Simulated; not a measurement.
## Energy ranking of Ba3HfO structures

Theory: DFT PBE, scalar-relativistic, plane waves, PAW. Settings: cutoff 420 eV, Γ-centred meshes spaced at most about 0.3 Å⁻¹, and about 0.25 Å⁻¹ or finer for metals (2π included), Gaussian smearing. No spin polarisation.

The zero of energy is the elements' standard structures at the same level (O₂ as a molecule); no fitted shifts are applied.

Temperature and zero-point effects are left out. Only the structures computed here compete, so a lower one can exist. These runs have no spin–orbit coupling, which can matter for Hf.

Invented guesses were relaxed alike, and ends that match in structure were merged. ΔE counts from the first row. Coordination counts Ba or Hf atoms around O (for each partner element, those within 1.25 times its shortest distance or 1.15 times the sum of covalent radii, where it is the nearest in units of that sum or under 1.3; a plus sign parts groups by distance over the sum of covalent radii; the shortest distance is added where it exceeds 1.18 times the sum of covalent radii). The ends were matched against large subsets of the Crystallography Open Database and the Materials Project, so a missing match doesn't prove that a structure is unreported.

| # | reached from | type and space group | atoms | Å³/atom | coordination | ΔE (meV/atom) | gap on mesh (eV) | in databases |
| --- | --- | --- | --- | --- | --- | --- | --- | --- |
| 1 | random cell | P4/mmm (No. 123) | 5 | 35.5 | O 2+4 | 0 | 0.00 | no match |
| 2 | BaRuO3 type (Pm-3m) | antiperovskite, Pm-3m (No. 221) | 5 | 33.0 | O 6 | 237 | 0.00 | no match |
| 3 | random cell | P6/mmm (No. 191) | 5 | 44.1 | O 2 | 296 | 0.00 | no match |
| 4 | random cell | P4/mmm (No. 123) | 5 | 45.3 | O 2 | 400 | 0.00 | no match |
| 5 | random cell | P4/mmm (No. 123) | 5 | 47.5 | O 4 | 1119 | 0.00 | no match |
| 6 | Sr3SnO type (Pm-3m) | antiperovskite, Pm-3m (No. 221) | 5 | 42.7 | O 12 from 4.2 Å | 1547 | 0.00 | no match |

The lowest: Space group P4/mmm (No. 123), tetragonal, a = 6.562 Å, c = 4.118 Å. Around Ba on a site of symmetry mmm lie 2 O at 3.28 Å, 4 Ba at 3.87 Å, 4 Hf at 3.87 Å, 2 Ba at 4.12 Å and 4 Ba at 4.64 Å; Ba on a site of symmetry 4/mmm is surrounded by 8 Ba at 3.87 Å and 2 Ba at 4.12 Å; Hf is surrounded by 2 O at 2.06 Å and 8 Ba at 3.87 Å; O is surrounded by 2 Hf at 2.06 Å and 4 Ba at 3.28 Å. Its energy over the elements is −0.70 eV/atom. It lies below the elements, which doesn't yet make it stable against other compounds or structures. An observed structure of this formula, if there is one, may be missing.

```xyz
5
Lattice="6.5620 0.0000 0.0000 0.0000 6.5620 0.0000 0.0000 0.0000 4.1176" Properties=species:S:1:pos:R:3 pbc="T T T"
Ba    3.2810    0.0000    2.0588
Ba    0.0000    3.2810    2.0588
Ba    0.0000    0.0000    0.0000
Hf    3.2810    3.2810    0.0000
O     3.2810    3.2810    2.0588
```

The second: Space group Pm-3m (No. 221), cubic, a = 5.482 Å. Ba is surrounded by 2 O at 2.74 Å, 4 Hf at 3.88 Å and 8 Ba at 3.88 Å; Hf has 12 Ba at 3.88 Å; around O lie 6 Ba at 2.74 Å. Counting Ba or Hf atoms around O, the first has O 2+4 and the second has O 6. Cells relaxed within their symmetry can be saddle points.

```cif
data_structure
_symmetry_space_group_name_H-M 'Pm-3m'
_symmetry_Int_Tables_number 221
_cell_length_a 5.4825
_cell_length_b 5.4825
_cell_length_c 5.4825
_cell_angle_alpha 90.000
_cell_angle_beta 90.000
_cell_angle_gamma 90.000
_cell_volume 164.79
loop_
_atom_site_label
_atom_site_type_symbol
_atom_site_symmetry_multiplicity
_atom_site_Wyckoff_symbol
_atom_site_fract_x
_atom_site_fract_y
_atom_site_fract_z
_atom_site_occupancy
Ba1 Ba 3 c 0.50000 0.50000 0.00000 1
Hf1 Hf 1 a 0.00000 0.00000 0.00000 1
O1 O 1 b 0.50000 0.50000 0.50000 1
```

Some candidate types were left out of the draw beforehand, so a known form may be missing.
